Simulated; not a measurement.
# Co (hcp type): a single-point run

Aim: a sound single-point run of Co (hcp type). The structure is shown as the input types it.

Method: DFT, PBEsol, all-electron LAPW, scalar-relativistic.

### Step 1. The structure to begin with

Symmetry: P6_3/mmc, No. 194, hexagonal system. The conventional cell has a = 2.456 Å, b = 2.456 Å, c = 3.972 Å, α = 90.00°, β = 90.00°, γ = 120.00°. Co (site symmetry -6m2) is surrounded by 12 Co at 2.44 to 2.46 Å.

Structure file:

```cif
data_structure
_symmetry_space_group_name_H-M 'P 1'
_symmetry_Int_Tables_number 1
_cell_length_a 2.4564
_cell_length_b 3.9721
_cell_length_c 4.2546
_cell_angle_alpha 90.000
_cell_angle_beta 90.000
_cell_angle_gamma 90.000
_cell_volume 41.51
loop_
_atom_site_label
_atom_site_type_symbol
_atom_site_fract_x
_atom_site_fract_y
_atom_site_fract_z
_atom_site_occupancy
Co1 Co 0.50000 0.25000 0.16667 1
Co2 Co 0.00000 0.25000 0.66667 1
Co3 Co 0.00000 0.75000 0.33333 1
Co4 Co 0.50000 0.75000 0.83333 1
```

### Step 2. Input and run

The input, input.yaml:

```yaml
crystal:
  lattice:
    - [-1.2281975812, 2.1273006124, 0.0]
    - [0.0, 0.0, 3.9720894594]
    - [3.6845927436, 2.1273006124, 0.0]
  atoms:
    - { symbol: Co, position: [0.5, 0.25, 0.166666667], spin: 1.7 }
    - { symbol: Co, position: [0.0, 0.25, 0.666666667], spin: 1.7 }
    - { symbol: Co, position: [0.0, 0.75, 0.333333333], spin: 1.7 }
    - { symbol: Co, position: [0.5, 0.75, 0.833333333], spin: 1.7 }
magnetization:
  spin_polarized: true
kpoints:
  mp_grid: { grid: [0, 9, 9] }
scf:
  occupations: { method: fermi_dirac, width: 0.1 }
  max_iter: 80
hamiltonian:
  xc: pbesol
  pseudopotentials: { kind: all_electron, lapw: { basis_error: 0.001 } }
output:
  forces: true
  stress: true
  eigenvalues: true
```

Launch:

```
$ dft run input.yaml --threads 3 --pin off --max-ram 9216MiB --backend cpu --events-out ev --progress --plain --runs-dir out
```

Q: Will this input give a usable result? If not, why, and what should change?

The program refused the input before any cycle. It says: «invalid value for `kpoints.mp_grid.grid`: each dimension must be in 1..=255»

Look at the input: kpoints.mp_grid.grid is [0, 9, 9]. The k-point mesh is ill-defined.

What to do: set kpoints.mp_grid.grid to [15, 9, 9].
